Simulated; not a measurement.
Computed with DFT PBE, scalar-relativistic, plane waves, PAW. All cells share a 420 eV cutoff and Γ-centred k meshes spaced at most about 0.3 Å⁻¹ (about 0.25 or finer for metals, 2π included). No spin polarisation.

Each guess is relaxed in cell and atoms at zero pressure, on a coarse mesh first where it starts far from rest and then on a converged one. The steps can't lower the symmetry of the start, but it can rise. Energies are static (0 K, no zero-point motion).

Two unrelaxed guesses for Si2C:

Guess 1.

```
CELL_PARAMETERS angstrom
3.14816 0.00000 0.00000
0.00000 3.14816 0.00000
0.00000 0.00000 5.11704
ATOMIC_POSITIONS crystal
Si 0.50000 0.00000 0.50000
Si 0.00000 0.50000 0.50000
C 0.00000 0.00000 0.00000
```

Guess 2.

```
CELL_PARAMETERS angstrom
2.81560 0.00000 0.00000
-1.40780 2.43838 0.00000
0.00000 0.00000 12.58650
ATOMIC_POSITIONS crystal
Si 0.33333 0.66667 0.66667
Si 0.33333 0.66667 0.33333
Si 0.66667 0.33333 0.66667
Si 0.66667 0.33333 0.33333
C 0.33333 0.66667 0.00000
C 0.66667 0.33333 0.00000
```

Question: Where do they end, and which end is lower?

Answer: Guess 2 ends lower, by 47 meV/atom. Guess 1: P4/mmm at 16.9 Å³/atom → P4/mmm at 11.8 Å³/atom; Guess 2: P6/mmm at 14.4 Å³/atom → P6/mmm at 16.9 Å³/atom. Counting C atoms around Si (those within 1.25 times the shortest such distance or 1.15 times the sum of covalent radii, 1.27 where that leaves under three; the shortest distance is added where it exceeds 1.18 times the sum of covalent radii), the end of guess 1 has Si 4 from 2.3 Å and the end of guess 2 has Si 1. The end of guess 1 and the end of guess 2 both hold Si–Si nets. End of guess 1. Conventional cell: a = 3.485 Å, c = 2.909 Å. Si is surrounded by 4 C at 2.27 Å, 4 Si at 2.46 Å and 2 Si at 2.91 Å; C is surrounded by 8 Si at 2.27 Å. End of guess 2. Conventional cell: a = 4.037 Å, c = 7.186 Å. Si has 1 C at 1.90 Å and 3 Si at 2.33 Å; C is surrounded by 2 Si at 1.90 Å and 3 C at 2.33 Å.

Ends held by symmetry can be saddle points. Neither end is the lowest form computed: that has space group P-6m2 (No. 187) and lies 0.94 eV/atom below the better end. Even the lowest of the cells shown lies +1.18 eV/atom against the elements. No dispersion correction is applied, so the spacing and binding between layers, chains or molecules are poorly described (P6/mmm), and this can change margins and order among such cells. Some structure types and database cells were kept out of the candidates from the start, so a known form may be missing.
